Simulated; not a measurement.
## Why doesn't this Al4Cr calculation finish?

System: Al4Cr, a distorted, unrelaxed cell; the cell holds 15 atoms.

These are results of an electronic-structure code, DFT, PBE, PAW, plane waves, scalar-relativistic, not measurements.

```yaml
crystal:
  lattice:
    - [5.331966, -0.159562, -0.072653]
    - [2.935348, -8.790458, 0.123286]
    - [1.020731, 0.063739, -4.9151]
  atoms:
    - { symbol: Cr, position: [0.259565, 0.302552, 0.180496] }
    - { symbol: Cr, position: [0.568516, 0.716956, 0.149349] }
    - { symbol: Al, position: [0.365306, 0.958527, 0.9658] }
    - { symbol: Cr, position: [0.781468, 0.996438, 0.817099] }
    - { symbol: Al, position: [0.62357, 0.979511, 0.377868] }
    - { symbol: Al, position: [0.767474, 0.210592, 0.136281] }
    - { symbol: Al, position: [0.997003, 0.746021, 0.082011] }
    - { symbol: Al, position: [0.481061, 0.261676, 0.657628] }
    - { symbol: Al, position: [0.719294, 0.746916, 0.657171] }
    - { symbol: Al, position: [0.953821, 0.146147, 0.566018] }
    - { symbol: Al, position: [0.084222, 0.865165, 0.540244] }
    - { symbol: Al, position: [0.851567, 0.442299, 0.445392] }
    - { symbol: Al, position: [0.264096, 0.526509, 0.488624] }
    - { symbol: Al, position: [0.992552, 0.435115, 0.918336] }
    - { symbol: Al, position: [0.506406, 0.485653, 0.890242] }
hamiltonian:
  xc: pbe
  pseudopotentials: { kind: paw }
basis:
  ecutwfc: 420
kpoints:
  mp_grid: { grid: [3, 2, 3] }
scf:
  occupations: { method: gaussian, width: 0.1 }
  lower_state_search: "off"
  algorithm: density_mixing
  max_iter: 70
  mixing: { algorithm: anderson, ndim: 1, beta: 0.3, preconditioner: none }
output:
  forces: true
  stress: true
```

The starting density is a sum of atomic densities corrected by a trained network, so it is already close to self-consistency.

Spin is off, though the compound may be magnetic.

The run was started with:
```sh
dft run input.yaml --threads 2 --pin off --max-ram 5120MiB --backend cpu --events-out ev --progress --plain --runs-dir out
```

Wall time and machine: 110 s on 2 threads of Intel(R) Xeon(R) 6975P-C (Granite Rapids), with other jobs on the host, peak memory 0.58 GiB.

```
SCF iter   1: F=—  HF=-16577.343476 eV  |F-HF|=—  |Δ(HF+E_count)|=         —  Δρ=8.68e-3  dr2=2.09e-1  ethr=1.77e-3  ⟨swp⟩=6.9  Hψ=2473  notcnv=0
SCF iter   2: F=—  HF=-16577.595167 eV  |F-HF|=—  |Δ(HF+E_count)|=   2.52e-1  Δρ=4.18e-2  dr2=7.82e0  ethr=2.68e-4  ⟨swp⟩=2.3  Hψ=916  notcnv=0  defer=69
SCF iter   3: F=—  HF=-16590.537040 eV  |F-HF|=—  |Δ(HF+E_count)|=    1.29e1  Δρ=2.41e-1  dr2=2.56e2  ethr=2.68e-4  ⟨swp⟩=4.5  Hψ=1980  notcnv=0  defer=66
SCF iter   4: F=—  HF=-16762.413166 eV  |F-HF|=—  |Δ(HF+E_count)|=    1.72e2  Δρ=4.76e-1  dr2=1.38e3  ethr=2.68e-4  ⟨swp⟩=11.0  Hψ=2958  notcnv=0  defer=69
SCF iter   5: F=—  HF=-17158.602638 eV  |F-HF|=—  |Δ(HF+E_count)|=    3.96e2  Δρ=5.83e-1  dr2=3.75e3  ethr=2.68e-4  ⟨swp⟩=18.9  Hψ=6771  notcnv=0  defer=86
SCF iter   6: F=—  HF=-17588.380766 eV  |F-HF|=—  |Δ(HF+E_count)|=    4.30e2  Δρ=8.00e-1  dr2=5.98e3  ethr=2.68e-4  ⟨swp⟩=22.0  Hψ=9609  notcnv=0  defer=106
SCF iter   7: F=—  HF=-17778.006912 eV  |F-HF|=—  |Δ(HF+E_count)|=    1.90e2  Δρ=8.17e-1  dr2=6.17e3  ethr=2.68e-4  ⟨swp⟩=19.9  Hψ=9813  notcnv=0  defer=111
[... 56 iterations left out ...]
SCF iter  64: F=—  HF=-17751.207677 eV  |F-HF|=—  |Δ(HF+E_count)|=    3.13e2  Δρ=9.03e-1  dr2=7.09e3  ethr=2.68e-4  ⟨swp⟩=20.5  Hψ=9933  notcnv=0  defer=105
SCF iter  65: F=—  HF=-18064.219686 eV  |F-HF|=—  |Δ(HF+E_count)|=    3.13e2  Δρ=9.03e-1  dr2=7.09e3  ethr=2.68e-4  ⟨swp⟩=20.5  Hψ=10299  notcnv=0  defer=99
SCF iter  66: F=—  HF=-17751.202773 eV  |F-HF|=—  |Δ(HF+E_count)|=    3.13e2  Δρ=9.03e-1  dr2=7.09e3  ethr=2.68e-4  ⟨swp⟩=19.5  Hψ=9579  notcnv=0  defer=100
SCF iter  67: F=—  HF=-18064.230111 eV  |F-HF|=—  |Δ(HF+E_count)|=    3.13e2  Δρ=9.03e-1  dr2=7.09e3  ethr=2.68e-4  ⟨swp⟩=19.2  Hψ=10030  notcnv=0  defer=108
SCF iter  68: F=—  HF=-17751.190545 eV  |F-HF|=—  |Δ(HF+E_count)|=    3.13e2  Δρ=9.03e-1  dr2=7.09e3  ethr=2.68e-4  ⟨swp⟩=2.2  Hψ=10379  notcnv=0
SCF iter  69: F=—  HF=-18064.287294 eV  |F-HF|=—  |Δ(HF+E_count)|=    3.13e2  Δρ=9.03e-1  dr2=7.09e3  ethr=2.68e-4  ⟨swp⟩=2.1  Hψ=10396  notcnv=0
SCF iter  70: F=—  HF=-17751.177116 eV  |F-HF|=—  |Δ(HF+E_count)|=    3.13e2  Δρ=9.03e-1  dr2=7.09e3  ethr=2.68e-4  ⟨swp⟩=2.1  Hψ=11001  notcnv=0
did not converge after 70 iterations: dr2 = 7.09e3 (threshold 1.00e-7), under the density mixer `anderson` [...]
```

Q: What is the cause, and what cures it?

A: The run falls into a cycle of 2 steps and the residual stays around 7e+03 eV: the energy estimate swings by 310 eV, as each step overshoots and the next one undoes it. The setting at fault is “linear mixing, β 0.3, no preconditioner”: with the default settings (MSR1 mixing, preconditioner Kerker) the same cell converges in 8 iterations, with no gap on the k-mesh. The step is too long for the response of this metal; Kerker's filter doesn't cure it, so long-wavelength sloshing isn't the whole cause. Changes that cure it: mixing history raised to 8 (14 iterations). No help: Kerker preconditioner added (cycles, last residual 3e+02 eV); β lowered to 0.075 (cycles, last residual 2e+02 eV).
